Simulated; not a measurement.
# What a trial cell of Fe3C relaxes into

Theory: DFT PBE, scalar-relativistic, plane waves, PAW. Cutoff 420 eV, Γ-centred k mesh, Gaussian smearing, collinear spin, first started from parallel moments.

Fe3C was placed on the A15 structure type (Pm-3n, No. 223), with C in place of Si, Fe in place of Cr, at a guessed volume.

```
CELL_PARAMETERS angstrom
4.35903 0.00000 0.00000
0.00000 4.35903 0.00000
0.00000 0.00000 4.35903
ATOMIC_POSITIONS crystal
Fe 0.00000 0.50000 0.25000
Fe 0.00000 0.50000 0.75000
Fe 0.25000 0.00000 0.50000
Fe 0.75000 0.00000 0.50000
Fe 0.50000 0.75000 0.00000
Fe 0.50000 0.25000 0.00000
C 0.00000 0.00000 0.00000
C 0.50000 0.50000 0.50000
```

Cell and atoms relax at zero pressure; the relaxation can't lower the symmetry of the start. After a coarse first stage the cell is made exact in the group found at 0.06 Å.

Formation energies are uncorrected and refer to the elements' standard structures at the same level.

Q: Which crystal results?

A: It keeps Pm-3n (No. 223). The result has the A15 structure. Conventional cell: a = 4.300 Å. Fe is coordinated by 2 Fe at 2.15 Å, 4 C at 2.40 Å and 8 Fe at 2.63 Å; C is coordinated by 12 Fe at 2.40 Å.

```cif
data_structure
_symmetry_space_group_name_H-M 'Pm-3n'
_symmetry_Int_Tables_number 223
_cell_length_a 4.3004
_cell_length_b 4.3004
_cell_length_c 4.3004
_cell_angle_alpha 90.000
_cell_angle_beta 90.000
_cell_angle_gamma 90.000
_cell_volume 79.53
loop_
_atom_site_label
_atom_site_type_symbol
_atom_site_symmetry_multiplicity
_atom_site_Wyckoff_symbol
_atom_site_fract_x
_atom_site_fract_y
_atom_site_fract_z
_atom_site_occupancy
Fe1 Fe 6 c 0.00000 0.50000 0.25000 1
C1 C 2 a 0.00000 0.00000 0.00000 1
```

Q: What are its volume, energy, gap and moment?

A: The volume per atom is 9.94 Å³ and the density is 7.50 g/cm³. The energy over the elements is 0.81 eV/atom and the gap on the 10×10×10 mesh is 0 eV (a metal). The net moment per atom is 1.72 μB. The largest site moment is 2.24 μB.

The final run used a 10×10×10 mesh on its 8-atom cell and 0.10 eV smearing. The k mesh leaves about 4 meV/atom of noise in metals. Symmetry constrained the relaxation, so the result can be a saddle point.

Cost: 3 runs of about 1.4 core-minutes in all, on Intel Xeon 6975P-C (Granite Rapids) (shared hosts).